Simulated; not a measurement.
# What DFT gives for CdCu$_{2}$SiGeSe$_{4}$

```
Ge Cu Se Cd Si
1.0
     0.07197    5.63072    0.05786
     5.67364    0.07197    0.17960
     2.70013    2.79571   -5.60830
Ge Cu Se Cd Si
1 2 4 1 1
Direct
  0.50179 0.50434 0.00277
  0.25199 0.74445 0.49318
  0.74634 0.25088 0.49778
  0.40220 0.41519 0.73798
  0.60072 0.14774 0.25727
  0.86820 0.85003 0.74426
  0.13499 0.60365 0.26532
  0.00274 0.00140 0.99521
  0.48114 0.99990 0.95078
```

Method: r2SCAN, with U_eff = 6.35 eV on Cu d (all-electron-ortho-atomic projectors), collinear spin; PAW, plane waves to 500 eV, 4×4×3 (shifted by 0, 0.5, 0 steps) mesh, fermi-dirac occupations (width 0.1 eV), atoms fixed.

The state carries no moments; the state need not be the lowest.

**Stress.** The pressure is 14.6 GPa (compression positive), so with the atoms held at these fractions the cell would first expand; the forces are large, so a full relaxation may end otherwise. The principal stresses 12.8, 14.2, 16.6 GPa differ, so its shape would change too.
**At the Fermi level.** It is a metal, with about 2.6 states/eV a cell as the mean within 0.25 eV of the Fermi level, mostly Se p (34 %) and Si p (23 %).
**Forces.** The largest is on Se7: 3.17 eV/Å, components (-0.71, -1.69, -2.59). It makes 90° with the line to a nearest neighbour, Cu2 at 2.30 Å.
**Charges.** Bader charges in e: Cd +0.69, Cu +0.29 to +0.33, Si +0.51, Ge +0.84, Se -0.69 to -0.63. In the mean Ge gives up most and Se takes most.
**Contacts.** Cu–Se at 2.30 Å: least valence density 0.54 e/Å³ and ELF 0.25 there. Ge–Se at 2.31 Å: least valence density 0.65 e/Å³ and ELF 0.61 there. Se–Cd at 2.54 Å: least valence density 0.45 e/Å³ and ELF 0.26 there. Se–Si at 2.40 Å is left out, since its least density falls inside a PAW sphere. Both are smooth PAW fields, read partly inside the augmentation spheres.

Origin: a cell with a point defect, so it need not be a known compound. Caveats: the k mesh is coarse if the cell is a metal; atoms or cell far from equilibrium.

Run time: the run behind this (9 atoms in its input) took 2.9 min on 2 threads (processor not recorded). The program was a development build.
